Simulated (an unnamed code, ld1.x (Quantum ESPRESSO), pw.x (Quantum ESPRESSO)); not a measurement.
## Equation-of-state test of one TM potential (Ag)

silver (Ag), norm-conserving Troullier–Martins (Kleinman–Bylander form), made with ld1.x (Quantum ESPRESSO) 7.5 (LDA (PW92), scalar-relativistic). Core [Kr], reference 4d10 5s1 5p0. Waves: 5s (bound): rc 1.78 bohr; 4d (bound): rc 1.20 bohr; 4f channel at 0.15 Ry: rc 2.80 bohr; 5p (bound, empty): rc 3.05 bohr. Local part: the p channel. Core correction: none.

Crystal test: fcc Ag in pw.x 7.5, no spin, 14³ k-points, Fermi–Dirac smearing 0.01 Ry, cutoffs 120/480 Ry. The reference is all-electron LAPW (unnamed code) with the same functional, mesh and smearing; V0 and B0 come from Birch–Murnaghan fits to the pressures at five volumes. Errors are pseudo minus all-electron; Δ is the rms difference of the E(V) curves that follow from these fits, minima aligned, over ±6 % about the mean V0. Mesh and smearing are coarse, so the numbers serve the comparison and aren't converged zero-temperature values; the lattice is a test structure that the element need not adopt.

All-electron: a0 = 4.002 Å (V0 = 16.02 Å³/atom), B0 = 138.7 GPa.

Q: How far does the potential miss the all-electron equation of state?

A: mean pressure error (GPa): +5.58; a0 (Å): 4.054; a0 error (%): +1.31; B0 error (%): -6.0; Δ (meV/atom): 18.9. The largest radius (3.05 bohr) exceeds half the bond length (2.68 bohr), so the spheres overlap, which is one possible source of error among others. This is a poor potential for the solid. Atomic configuration tests: 1 of 9 tests not solved or not reliable.

```json
{"V (Å³/atom)": "15.357", "P all-electron (GPa)": "6.61", "P pseudo (GPa)": "13.42"}
{"V (Å³/atom)": "15.761", "P all-electron (GPa)": "2.36", "P pseudo (GPa)": "8.48"}
{"V (Å³/atom)": "16.165", "P all-electron (GPa)": "-1.23", "P pseudo (GPa)": "4.28"}
{"V (Å³/atom)": "16.569", "P all-electron (GPa)": "-4.25", "P pseudo (GPa)": "0.71"}
{"V (Å³/atom)": "16.973", "P all-electron (GPa)": "-6.80", "P pseudo (GPa)": "-2.31"}
```

Q: At the middle volume, how do free energy and pressure move when the wave cutoff is lowered (ecutrho kept at four times it)?

A:

```csv
cutoff (Ry),shift of F (meV/atom),shift of P (GPa)
54,+2901.7,-129.91
72,+253.8,-17.85
96,+4.1,-0.30
```

The run at the middle volume (104 k-points, 7 iterations) took about 39 s on one core of a shared host (Neoverse-V1, 32 threads, 247 GiB, load 11).
